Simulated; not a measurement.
# CaTi2PbO6: the cell at several levels of theory, part 2 of 3

The system is CaTi2PbO6, cubic perovskite A host, a generated structure that needn't be the ground state.

Plane waves. The steps go on from the part before.

## (3) r2SCAN: cell and atoms

Start: the result of step 2.

input.yaml

```yaml
crystal:
  lattice:
    - [3.9222569328, 0.0, 0.0]
    - [0.0, 3.9222569328, 0.0]
    - [0.0, 0.0, 7.8572790612]
  atoms:
    - { symbol: Ca, position: [0.0, 0.0, 0.0] }
    - { symbol: Ti, position: [0.5, 0.5, 0.2444228451] }
    - { symbol: O, position: [0.0, 0.5, 0.238497596] }
    - { symbol: O, position: [0.5, 0.0, 0.238497596] }
    - { symbol: O, position: [0.5, 0.5, 0.0] }
    - { symbol: Pb, position: [0.0, 0.0, 0.5] }
    - { symbol: Ti, position: [0.5, 0.5, 0.7555771549] }
    - { symbol: O, position: [0.0, 0.5, 0.761502404] }
    - { symbol: O, position: [0.5, 0.0, 0.761502404] }
    - { symbol: O, position: [0.5, 0.5, 0.5] }
kpoints:
  mp_grid: { grid: [6, 6, 4] }
hamiltonian:
  xc: r2scan
scf:
  occupations: { method: fermi_dirac, width: 0.02 }
relax:
  f_tol: 0.005
  cell: {}
```

Started as:

```sh
$ dft run input.yaml --threads 4 --pin off --max-ram 6451MiB --backend cpu --events-out ev --progress --plain --runs-dir out
```

What it wrote:

```text
Warning: RAYON_NUM_THREADS=4 ignored (pool sized by the plan → 4); use --threads N
Engine: dft, aarch64-unknown-linux-gnu
Pseudopotentials: kind: paw
Pseudopotential: Ca, paw, valence charge 10, recommended cutoff 500 eV (meta_gga), Ca.paw
Pseudopotential: Ti, paw, valence charge 12, recommended cutoff 500 eV (meta_gga), Ti.paw
Pseudopotential: O, paw, valence charge 6, recommended cutoff 500 eV (meta_gga), O.paw
Pseudopotential: Pb, paw, valence charge 14, recommended cutoff 500 eV (meta_gga), Pb.paw
Functional definition: r2SCAN
  parameter k0 = 0.174
  parameter k1 = 0.065
  parameter a1 = 4.9479
  exchange = r2scan_x(k0 = k0, k1 = k1, a1 = a1)
  correlation = r2scan_c
Crystal: 10 atoms, lattice volume = 120.877 Å³
Basis set: ecut = 500 eV, 3069 PW (Γ), exchange–correlation on 120×120×240 points (64 copies of the dense FFT grid, shifted against one another)
Bands: 52, of which v1, the nominal top of the filled ones, is band 42 counted from 1 (41 counted from 0)
Symmetry: 16 space group operations
Space group: P4/mmm (ITA 123), of the structure as read, at distance tolerance 4.9e-5 Å
k-points: 30 of 144
Non-local potential: Ca, projectors of the file, l = 0: 3, l = 1: 2, l = 2: 2
Non-local potential: Ti, projectors of the file, l = 0: 3, l = 1: 2, l = 2: 3, l = 3: 1
Non-local potential: O, projectors of the file, l = 0: 2, l = 1: 2, l = 2: 1
Non-local potential: Pb, projectors of the file, l = 0: 2, l = 1: 2, l = 2: 2, l = 3: 2
PAW form: soft (Blöchl's): semilocal exchange-correlation on the pseudo side does not see the compensation charge
PAW frozen core: Ca, regenerated for the run's functional (the file was generated under x = pbe(κ = 0.804, μ = 0.2195149727645171), c = pbe(β = 0.06672455060314922))
PAW frozen core: Ti, regenerated for the run's functional (the file was generated under x = pbe(κ = 0.804, μ = 0.2195149727645171), c = pbe(β = 0.06672455060314922))
PAW frozen core: O, regenerated for the run's functional (the file was generated under x = pbe(κ = 0.804, μ = 0.2195149727645171), c = pbe(β = 0.06672455060314922))
PAW frozen core: Pb, regenerated for the run's functional (the file was generated under x = pbe(κ = 0.804, μ = 0.2195149727645171), c = pbe(β = 0.06672455060314922))
PAW one-centre angular grid: Ca, 302 points (default); XC on 160 Gauss nodes
PAW one-centre angular grid: Ti, 590 points (default); XC on 160 Gauss nodes
PAW one-centre angular grid: O, 302 points (default); XC on 160 Gauss nodes
PAW one-centre angular grid: Pb, 590 points (default); XC on 160 Gauss nodes
Initial density: superposition of atomic densities (neutral atoms: chi_scale 0, normalization atom), corrected by the library's trained network
Initial wavefunctions: pseudopotential atomic-orbital guess
Functional: x = r2scan, c = r2scan; τ floored in thin density (d = 2e-4 eV/Å³)
SCF iter   1: F=—  HF=-22176.535110 eV  |F-HF|=—  |Δ(HF+E_count)|=         —  Δρ=2.10e-2  dr2=6.47e-1  dr2_τ=4.65e-1  ethr=1.77e-3  ⟨swp⟩=8.7  Hψ=7109  notcnv=0  defer=1
preconditioner: auto → Resta (q_TF=auto, 2.568 Å⁻¹)  ε∞=4.9  [insulator: Δε(μ)=2.779 eV  Ē_g=13.819 eV  σ=0.020 eV  W_gap=1.00  n_scr=38 (ndim 8)  ℏωp=27.4 eV  f_vac=0.000  D(μ)=0.00/eV (n_scr^D=0)  ε∞_Penn≈4.9]
SCF iter   2: F=—  HF=-22176.654568 eV  |F-HF|=—  |Δ(HF+E_count)|=   1.19e-1  Δρ=9.54e-3  dr2=5.46e-2  dr2_τ=3.03e-2  ethr=7.70e-4  ⟨swp⟩=3.2  Hψ=3190  notcnv=0  defer=110
SCF iter   3: F=—  HF=-22176.648711 eV  |F-HF|=—  |Δ(HF+E_count)|=   5.86e-3  Δρ=3.58e-3  dr2=1.01e-2  dr2_τ=7.06e-4  ethr=6.50e-5  ⟨swp⟩=2.2  Hψ=2507  notcnv=0  defer=80
automatic band count: iteration 3 solves 51 bands in place of 52: the levels show a gap, and the empty bands left out lie too high to hold charge; the band table lists the bands solved (type scf.n_extra_bands for more)
SCF iter   4: F=—  HF=-22176.647763 eV  |F-HF|=—  |Δ(HF+E_count)|=   9.49e-4  Δρ=1.26e-3  dr2=1.09e-3  dr2_τ=2.18e-4  ethr=1.20e-5  ⟨swp⟩=2.0  Hψ=2630  notcnv=0  defer=80
SCF iter   5: F=—  HF=-22176.647647 eV  |F-HF|=—  |Δ(HF+E_count)|=   1.15e-4  Δρ=2.25e-4  dr2=4.47e-5  dr2_τ=4.79e-6  ethr=1.30e-6  ⟨swp⟩=2.0  Hψ=2027  notcnv=0  defer=80
SCF iter   6: F=—  HF=-22176.647664 eV  |F-HF|=—  |Δ(HF+E_count)|=   1.64e-5  Δρ=7.34e-5  dr2=6.33e-6  dr2_τ=6.23e-7  ethr=5.32e-8  ⟨swp⟩=2.0  Hψ=2368  notcnv=0  defer=80
SCF iter   7: F=—  HF=-22176.647664 eV  |F-HF|=—  |Δ(HF+E_count)|=   2.09e-7  Δρ=4.56e-5  dr2=2.07e-6  dr2_τ=3.03e-7  ethr=7.54e-9  ⟨swp⟩=2.0  Hψ=2342  notcnv=0  defer=80
SCF iter   8: F=-22176.647664 eV  HF=-22176.647664 eV  |F-HF|=2.99e-8  |Δ(HF+E_count)|=   3.30e-7  Δρ=8.46e-6  dr2=8.29e-8  dr2_τ=6.66e-9  ethr=1.19e-10  ⟨swp⟩=3.5  Hψ=6211  notcnv=0
SCF 1 converged in 8 iterations: F = -22176.647664 eV  dr2 = 8.29e-8
relax step   1: F+E_penalty+E_count = -22176.64766365 eV  Δ(F+E_penalty+E_count) = +0.000e0 eV  max|allowed force component| = 7.142e-2 eV/Å  Δτ_max = 0.0000 Å  P = -4.340 GPa  Ω = 120.877 Å³  (8 SCF iters, dr2 threshold 1.00e-7 eV, accepted)
Crystal: 10 atoms, lattice volume = 118.136 Å³
Basis set: ecut = 500 eV, 3013 PW (Γ), exchange–correlation on 120×120×240 points (64 copies of the dense FFT grid, shifted against one another)
Initial density: handed on by an earlier stage of this run
Initial wavefunctions: those handed on with the density
iter 1 solved again at ethr=1.30e-5 eV; its pass at ethr=3.10e-3 eV (dr2=1.09e-2 eV) is discarded
SCF iter   1: F=—  HF=-22176.654191 eV  |F-HF|=—  |Δ(HF+E_count)|=         —  Δρ=2.82e-3  dr2=1.14e-2  dr2_τ=4.24e-2  ethr=1.30e-5  ⟨swp⟩=2.7  Hψ=8961  notcnv=0
automatic band count: iteration 1 solves 51 bands in place of 52: the levels show a gap, and the empty bands left out lie too high to hold charge; the band table lists the bands solved (type scf.n_extra_bands for more)
preconditioner: auto → Resta (q_TF=auto, 2.578 Å⁻¹)  ε∞=5.3  [insulator: Δε(μ)=2.335 eV  Ē_g=13.444 eV  σ=0.020 eV  W_gap=1.00  n_scr=38 (ndim 8)  ℏωp=27.8 eV  f_vac=0.000  D(μ)=0.00/eV (n_scr^D=0)  ε∞_Penn≈5.3]
SCF iter   2: F=—  HF=-22176.688282 eV  |F-HF|=—  |Δ(HF+E_count)|=   3.41e-2  Δρ=1.17e-3  dr2=2.43e-3  dr2_τ=2.15e-4  ethr=1.30e-5  ⟨swp⟩=2.0  Hψ=3001  notcnv=0
SCF iter   3: F=—  HF=-22176.687954 eV  |F-HF|=—  |Δ(HF+E_count)|=   3.28e-4  Δρ=5.26e-4  dr2=5.90e-4  dr2_τ=4.71e-5  ethr=2.90e-6  ⟨swp⟩=2.3  Hψ=2395  notcnv=0
SCF iter   4: F=—  HF=-22176.687883 eV  |F-HF|=—  |Δ(HF+E_count)|=   7.08e-5  Δρ=2.16e-4  dr2=4.69e-5  dr2_τ=6.25e-6  ethr=7.02e-7  ⟨swp⟩=2.0  Hψ=2075  notcnv=0
SCF iter   5: F=—  HF=-22176.687885 eV  |F-HF|=—  |Δ(HF+E_count)|=   1.46e-6  Δρ=6.29e-5  dr2=4.02e-6  dr2_τ=5.34e-7  ethr=5.58e-8  ⟨swp⟩=2.0  Hψ=2405  notcnv=0
SCF iter   6: F=-22176.687885 eV  HF=-22176.687885 eV  |F-HF|=3.23e-7  |Δ(HF+E_count)|=   5.78e-7  Δρ=2.50e-5  dr2=6.24e-7  dr2_τ=8.69e-8  ethr=1.19e-9  ⟨swp⟩=5.0  Hψ=5535  notcnv=0
SCF 2 converged in 6 iterations: F = -22176.687885 eV  dr2 = 6.24e-7
relax step   2: F+E_penalty+E_count = -22176.68788493 eV  Δ(F+E_penalty+E_count) = -4.022e-2 eV  max|allowed force component| = 2.128e-2 eV/Å  Δτ_max = 0.0060 Å  P = -0.125 GPa  Ω = 118.136 Å³  energy of the carried Pulay correction = +1.247e-3 eV  (6 SCF iters, dr2 threshold 1.00e-6 eV, accepted)
Crystal: 10 atoms, lattice volume = 118.052 Å³
iter 1 solved again at ethr=5.70e-8 eV; its pass at ethr=3.10e-3 eV (dr2=4.79e-5 eV) is discarded
SCF iter   1: F=—  HF=-22176.688005 eV  |F-HF|=—  |Δ(HF+E_count)|=         —  Δρ=2.07e-4  dr2=5.70e-5  dr2_τ=1.55e-3  ethr=5.70e-8  ⟨swp⟩=3.4  Hψ=7400  notcnv=0
automatic band count: iteration 1 solves 51 bands in place of 52: the levels show a gap, and the empty bands left out lie too high to hold charge; the band table lists the bands solved (type scf.n_extra_bands for more)
preconditioner: auto → Resta (q_TF=auto, 2.578 Å⁻¹)  ε∞=5.3  [insulator: Δε(μ)=2.329 eV  Ē_g=13.440 eV  σ=0.020 eV  W_gap=1.00  n_scr=38 (ndim 8)  ℏωp=27.8 eV  f_vac=0.000  D(μ)=0.00/eV (n_scr^D=0)  ε∞_Penn≈5.3]
SCF iter   2: F=—  HF=-22176.688083 eV  |F-HF|=—  |Δ(HF+E_count)|=   7.81e-5  Δρ=9.54e-5  dr2=1.52e-5  dr2_τ=1.14e-6  ethr=5.70e-8  ⟨swp⟩=2.0  Hψ=2670  notcnv=0
SCF iter   3: F=—  HF=-22176.688077 eV  |F-HF|=—  |Δ(HF+E_count)|=   5.40e-6  Δρ=5.45e-5  dr2=4.50e-6  dr2_τ=6.05e-7  ethr=1.81e-8  ⟨swp⟩=2.0  Hψ=2314  notcnv=0
SCF iter   4: F=—  HF=-22176.688077 eV  |F-HF|=—  |Δ(HF+E_count)|=   3.60e-7  Δρ=1.25e-5  dr2=1.25e-7  dr2_τ=3.02e-8  ethr=5.36e-9  ⟨swp⟩=2.0  Hψ=2053  notcnv=0
SCF iter   5: F=-22176.688077 eV  HF=-22176.688077 eV  |F-HF|=4.98e-9  |Δ(HF+E_count)|=   9.11e-8  Δρ=6.79e-6  dr2=3.70e-8  dr2_τ=4.20e-9  ethr=4.71e-11  ⟨swp⟩=4.9  Hψ=5255  notcnv=0
SCF 3 converged in 5 iterations: F = -22176.688077 eV  dr2 = 3.70e-8
relax step   3: F+E_penalty+E_count = -22176.68807714 eV  Δ(F+E_penalty+E_count) = -1.922e-4 eV  max|allowed force component| = 1.900e-2 eV/Å  Δτ_max = 0.0030 Å  P = +0.002 GPa  Ω = 118.052 Å³  energy of the carried Pulay correction = +1.286e-3 eV  (5 SCF iters, dr2 threshold 3.96e-8 eV, accepted)
Crystal: 10 atoms, lattice volume = 118.053 Å³
iter 1 solved again at ethr=1.07e-9 eV; its pass at ethr=3.10e-3 eV (dr2=8.98e-7 eV) is discarded
SCF iter   1: F=—  HF=-22176.688079 eV  |F-HF|=—  |Δ(HF+E_count)|=         —  Δρ=4.10e-5  dr2=8.50e-7  dr2_τ=1.89e-5  ethr=1.07e-9  ⟨swp⟩=2.1  Hψ=6237  notcnv=0
automatic band count: iteration 1 solves 51 bands in place of 52: the levels show a gap, and the empty bands left out lie too high to hold charge; the band table lists the bands solved (type scf.n_extra_bands for more)
SCF iter   2: F=—  HF=-22176.688085 eV  |F-HF|=—  |Δ(HF+E_count)|=   6.08e-6  Δρ=1.98e-5  dr2=2.08e-7  dr2_τ=2.89e-8  ethr=1.01e-9  ⟨swp⟩=2.0  Hψ=2779  notcnv=0
SCF iter   3: F=—  HF=-22176.688085 eV  |F-HF|=—  |Δ(HF+E_count)|=   6.51e-8  Δρ=7.74e-6  dr2=4.48e-8  dr2_τ=7.16e-9  ethr=2.48e-10  ⟨swp⟩=2.5  Hψ=2548  notcnv=0
SCF iter   4: F=-22176.688085 eV  HF=-22176.688085 eV  |F-HF|=1.32e-9  |Δ(HF+E_count)|=   1.46e-8  Δρ=2.37e-6  dr2=4.43e-9  dr2_τ=7.04e-10  ethr=2.69e-11  ⟨swp⟩=4.8  Hψ=5074  notcnv=0
SCF 4 converged in 4 iterations: F = -22176.688085 eV  dr2 = 4.43e-9
relax step   4: F+E_penalty+E_count = -22176.68808544 eV  Δ(F+E_penalty+E_count) = -8.299e-6 eV  max|allowed force component| = 8.887e-3 eV/Å  Δτ_max = 0.0003 Å  P = +0.001 GPa  Ω = 118.053 Å³  energy of the carried Pulay correction = +1.285e-3 eV  (4 SCF iters, dr2 threshold 2.26e-8 eV, accepted)
Crystal: 10 atoms, lattice volume = 118.056 Å³
iter 1 solved again at ethr=9.10e-10 eV; its pass at ethr=3.10e-3 eV (dr2=7.65e-7 eV) is discarded
SCF iter   1: F=—  HF=-22176.688081 eV  |F-HF|=—  |Δ(HF+E_count)|=         —  Δρ=3.85e-5  dr2=7.50e-7  dr2_τ=1.96e-5  ethr=9.10e-10  ⟨swp⟩=2.1  Hψ=6242  notcnv=0
automatic band count: iteration 1 solves 51 bands in place of 52: the levels show a gap, and the empty bands left out lie too high to hold charge; the band table lists the bands solved (type scf.n_extra_bands for more)
preconditioner: auto → Resta (q_TF=auto, 2.578 Å⁻¹)  ε∞=5.3  [insulator: Δε(μ)=2.328 eV  Ē_g=13.440 eV  σ=0.020 eV  W_gap=1.00  n_scr=38 (ndim 8)  ℏωp=27.8 eV  f_vac=0.000  D(μ)=0.00/eV (n_scr^D=0)  ε∞_Penn≈5.3]
SCF iter   2: F=—  HF=-22176.688087 eV  |F-HF|=—  |Δ(HF+E_count)|=   5.66e-6  Δρ=1.90e-5  dr2=2.01e-7  dr2_τ=2.56e-8  ethr=8.93e-10  ⟨swp⟩=2.0  Hψ=2782  notcnv=0
SCF iter   3: F=—  HF=-22176.688087 eV  |F-HF|=—  |Δ(HF+E_count)|=   4.18e-8  Δρ=7.32e-6  dr2=3.90e-8  dr2_τ=6.82e-9  ethr=2.40e-10  ⟨swp⟩=2.4  Hψ=2295  notcnv=0
SCF iter   4: F=-22176.688087 eV  HF=-22176.688087 eV  |F-HF|=9.75e-10  |Δ(HF+E_count)|=   1.06e-8  Δρ=2.34e-6  dr2=4.08e-9  dr2_τ=6.51e-10  ethr=5.88e-12  ⟨swp⟩=3.7  Hψ=6118  notcnv=0
SCF 5 converged in 4 iterations: F = -22176.688087 eV  dr2 = 4.08e-9
relax step   5: F+E_penalty+E_count = -22176.68808720 eV  Δ(F+E_penalty+E_count) = -1.760e-6 eV  max|allowed force component| = 7.018e-5 eV/Å  Δτ_max = 0.0003 Å  P = -0.000 GPa  Ω = 118.056 Å³  energy of the carried Pulay correction = +1.284e-3 eV  (4 SCF iters, dr2 threshold 4.94e-9 eV, accepted)
Initial wavefunctions: pseudopotential atomic-orbital guess (no wavefunctions were taken with the density)
iter 1 solved again at ethr=8.19e-8 eV; its pass at ethr=3.10e-3 eV (dr2=6.88e-5 eV) is discarded
SCF iter   1: F=—  HF=-22176.686725 eV  |F-HF|=—  |Δ(HF+E_count)|=         —  Δρ=6.90e-5  dr2=5.26e-7  dr2_τ=2.77e-6  ethr=8.19e-8  ⟨swp⟩=3.5  Hψ=11031  notcnv=0
preconditioner: auto → Resta (q_TF=auto, 2.578 Å⁻¹)  ε∞=5.2  [insulator: Δε(μ)=2.329 eV  Ē_g=13.626 eV  σ=0.020 eV  W_gap=1.00  n_scr=38 (ndim 8)  ℏωp=27.8 eV  f_vac=0.000  D(μ)=0.00/eV (n_scr^D=0)  ε∞_Penn≈5.2]
SCF iter   2: F=—  HF=-22176.686730 eV  |F-HF|=—  |Δ(HF+E_count)|=   4.83e-6  Δρ=3.61e-5  dr2=1.50e-7  dr2_τ=1.91e-7  ethr=6.26e-10  ⟨swp⟩=2.1  Hψ=2417  notcnv=0
SCF iter   3: F=—  HF=-22176.686730 eV  |F-HF|=—  |Δ(HF+E_count)|=   3.05e-7  Δρ=7.34e-6  dr2=4.32e-8  dr2_τ=8.60e-9  ethr=1.79e-10  ⟨swp⟩=2.0  Hψ=2458  notcnv=0
SCF iter   4: F=—  HF=-22176.686730 eV  |F-HF|=—  |Δ(HF+E_count)|=   5.72e-9  Δρ=8.75e-7  dr2=3.86e-10  dr2_τ=1.81e-10  ethr=5.15e-11  ⟨swp⟩=2.0  Hψ=2240  notcnv=0
SCF iter   5: F=-22176.686730 eV  HF=-22176.686730 eV  |F-HF|=4.37e-11  |Δ(HF+E_count)|=  4.04e-10  Δρ=3.00e-7  dr2=6.27e-11  dr2_τ=9.40e-12  ethr=1.00e-12  ⟨swp⟩=4.6  Hψ=5282  notcnv=0
SCF 6 converged in 5 iterations: F = -22176.686730 eV  dr2 = 6.27e-11
relax step   6: F+E_penalty+E_count = -22176.68673032 eV  Δ(F+E_penalty+E_count) = +1.357e-3 eV  max|allowed force component| = 1.036e-4 eV/Å  Δτ_max = 0.0000 Å  P = +0.008 GPa  Ω = 118.056 Å³  stress off target by 9.69e-3 GPa  SCF on the basis re-selected at this cell (its energy is not comparable with the rows above)  (5 SCF iters)
basis re-selected at this cell: Δ(F+E_penalty+E_count) = +1.357e-3 eV, ΔP = +0.008 GPa vs the last step (what re-selecting the basis moved, of the pressure what is left beyond the Pulay correction that the steps carried, after the strain that the cell walked since its last selection, with what the two solves' SCF thresholds leave and, on support functions, any second-order correction that the steps lacked; it is no measure of the basis error at this ecutwfc). This SCF's stress stands 9.69e-3 GPa from its target on what of the cell is left free (relax.cell.stress_tol is 5.00e-2 GPa) and its largest allowed force component is 1.04e-4 eV/Å (relax.f_tol is 5.00e-3 eV/Å): within both
SCF converged after 5 iterations
Free energy (F): -22176.686730 eV
Harris-Foulkes:  -22176.686730 eV  (|F-HF|=4.37e-11)
Internal energy: -22176.686730 eV  (E = F + TS)
E sigma→0 (E₀):  -22176.686730 eV
Fermi energy:    10.881088 eV
--- Per-component energies (eV) ---
  E_band       = -503.678153
  E_kinetic    = 2171.597771
  E_local      = -4997.084680  (includes V_loc(G=0)·N_el)
  E_nonlocal   = 700.004172
  E_hartree    = 1879.201783
  E_xc         = -980.083113
  E_vxc        = -1250.237342  (∫ρ·V_xc dr)
  E_paw        = -14359.646028  (= ΣΔE_a)
  E_vpaw       = -967.796447  (= ΣTr[D̂ρ^β])
  E_aug_tail   = 0.006558  (compensation charges beyond the density's cutoff)
  E_vtau       = 81.428267  (kinetic-family band-sum trace: ∫τ·v_τ [+ j·A + Jᵃ·Aᵃ] dr)
  E_ewald      = -6590.729470
  E_core_change = 0.046277  (= ΣΔE_core)
  E_smearing   = -0.000000  (= −TS)
  E_closure    = 0.000000  (closes the sum)
  Σ components = -22176.686730   (vs F -22176.686730, Δ=0.00e0)
--- Forces (eV/Å), atoms counted from 1 ---
  atom   1  Ca    -0.00000000     0.00000000     0.00000000
  atom   2  Ti     0.00000000     0.00000000     0.00005326
  atom   3  O      0.00000000     0.00000000    -0.00010358
  atom   4  O      0.00000000     0.00000000    -0.00010358
  atom   5  O      0.00000000     0.00000000     0.00000000
  atom   6  Pb     0.00000000     0.00000000     0.00000000
  atom   7  Ti     0.00000000     0.00000000    -0.00005326
  atom   8  O      0.00000000     0.00000000     0.00010358
  atom   9  O      0.00000000     0.00000000     0.00010358
  atom  10  O      0.00000000     0.00000000     0.00000000
  max |Σ_I F_I| component: 5.42e-20 eV/Å
--- Stress (GPa, compression-positive) ---
        0.006990       0.000000       0.000000
        0.000000       0.006990       0.000000
        0.000000       0.000000       0.009685
  P = ⅓ Tr σ = 0.0079 GPa (0.079 kbar)
--- Relaxed structure (5 steps of the walk, 5 accepted, 1 SCFs on fresh bases) ---
  F+E_penalty+E_count = -22176.68673032 eV   max|allowed force component| = 1.036e-4 eV/Å   (the final SCF, on the basis selected at the relaxed cell)
  cell:  # Å, volume = 118.0556 Å³
    - [3.891750550660207, -8.951855567364853e-37, 0.0]
    - [-8.951855567364853e-37, 3.891750550660207, 0.0]
    - [0.0, 0.0, 7.794649123073707]
  atoms:
    - { symbol: Ca, position: [1.3968945082012711e-36, -3.2667131815906146e-38, 0.0] }
    - { symbol: Ti, position: [0.5, 0.5, 0.24457723156776293] }
    - { symbol: O, position: [3.899076925916871e-37, 0.5, 0.23884525518765354] }
    - { symbol: O, position: [0.5, 1.3519397396472718e-36, 0.23884525518765354] }
    - { symbol: O, position: [0.5, 0.5, 0.0] }
    - { symbol: Pb, position: [6.91134611749185e-36, -1.0036901325822909e-36, 0.5] }
    - { symbol: Ti, position: [0.5, 0.5, 0.7554227684322371] }
    - { symbol: O, position: [4.138835691538201e-37, 0.5, 0.7611547448123465] }
    - { symbol: O, position: [0.5, 1.3069849710932726e-36, 0.7611547448123465] }
    - { symbol: O, position: [0.5, 0.5, 0.5] }
```

Wall time 57 s (4 threads of Arm Neoverse N1, shared host); peak memory 0.82 GiB.

The path of the relaxation:

```tsv
step	energy change (meV/atom)	largest force (eV/Å)	pressure (GPa)	volume (Å³/atom)
1	0.0	0.0714	-4.34	12.088
2	-4.0	0.0213	-0.13	11.814
3	-4.0	0.0190	0.00	11.805
4	-4.0	0.0089	0.00	11.805
5	-4.0	0.0001	0.00	11.806
6	-3.9	0.0001	0.01	11.806
```

Step 6 solves the same cell on a plane-wave basis chosen anew, so the energy can jump there without a move.

The table lists every geometry solved, with passes on a fresh basis, whose energies don't compare exactly with the rows above.

|  | before | after | change |
| --- | --- | --- | --- |
| a (Å) | 3.922 | 3.892 | -0.78 % |
| c (Å) | 7.857 | 7.795 | -0.80 % |
| volume (Å³/atom) | 12.088 | 11.806 | -2.33 % |
| shortest distance (Å) | 1.920 | 1.906 | -0.73 % |
| space group | P4/mmm | P4/mmm | same |

[end of part 2 of 3]
